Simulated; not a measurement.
## K₃SnHF₈ — ¹¹⁹Sn Mössbauer parameters

Cell: a COD entry, its atoms then relaxed with PBE in this cell.

Space group C2/c (No. 15); a = 8.7630, b = 14.0700, c = 6.8280 Å, β = 93.08°.

| site | Wyckoff | site symmetry | x | y | z |
| --- | --- | --- | --- | --- | --- |
| K1 | 8f | 1 | 0.2198 | 0.1006 | 0.7954 |
| K5 | 4e | 2 | 0.5000 | 0.8537 | 0.7500 |
| Sn | 4e | 2 | 0.5000 | 0.6819 | 0.2500 |
| H | 4b | -1 | 0.5000 | 0.0000 | 0.0000 |
| F11 | 4e | 2 | 0.5000 | 0.5403 | 0.2500 |
| F13 | 8f | 1 | 0.5411 | 0.6848 | 0.5406 |
| F17 | 8f | 1 | 0.3748 | 0.0054 | 0.5368 |
| F21 | 4e | 2 | 0.5000 | 0.8237 | 0.2500 |
| F23 | 8f | 1 | 0.2207 | 0.1868 | 0.1955 |

One atom of each set is listed; the run and its k-mesh use a cell of 26 atoms with edges of 8.29, 8.29, 6.83 Å.

Method: Kohn–Sham DFT, r2SCAN, plane waves and PAW, scalar-relativistic, 500 eV cutoff, Γ-centred 3×3×4 k-points, Fermi–Dirac smearing 0.02 eV.

Isomer shifts (against SnO₂) follow from the electron density at the nucleus, δ = α(ρ − ρ₀), with α = 0.093 mm s⁻¹ a₀³ and ρ₀ = 183072.84 a₀⁻³ from a line fitted to 8 measured compounds at this level of theory (rms miss 0.14 mm/s). ΔE_Q = ½eQV_zz(1 + η²/3)^½ with Q = -0.132 b for the 23.9 keV state.

Question: Where do the absorption lines lie?

Answer: Sn (2 atoms a cell): δ = -0.28, |ΔE_Q| = 0.23 mm/s, a doublet too narrow to resolve, seen as one line at -0.28 mm/s.

The largest force is 0.4 eV/Å, so the atoms aren't at the calculated equilibrium and relaxing them would move these values. Without spin–orbit coupling (the program notes it for Sn) the gradients can shift by some per cent, and by up to a factor of two, as the program warns. With these PAW files V_zz is typically within 2 to 3 % of all-electron values, but misses above 10 % occur on Sn.

Time and hardware: the run behind this (26 atoms in its input) took 2.4 min (wall time) on one thread of Arm Neoverse V2. Launch command: `dft run input.yaml --threads 1 --pin off --max-ram 3072MiB --backend cpu --events-out ev --progress --plain --runs-dir out`. The host was shared, so the time is rough. The program was a development build.
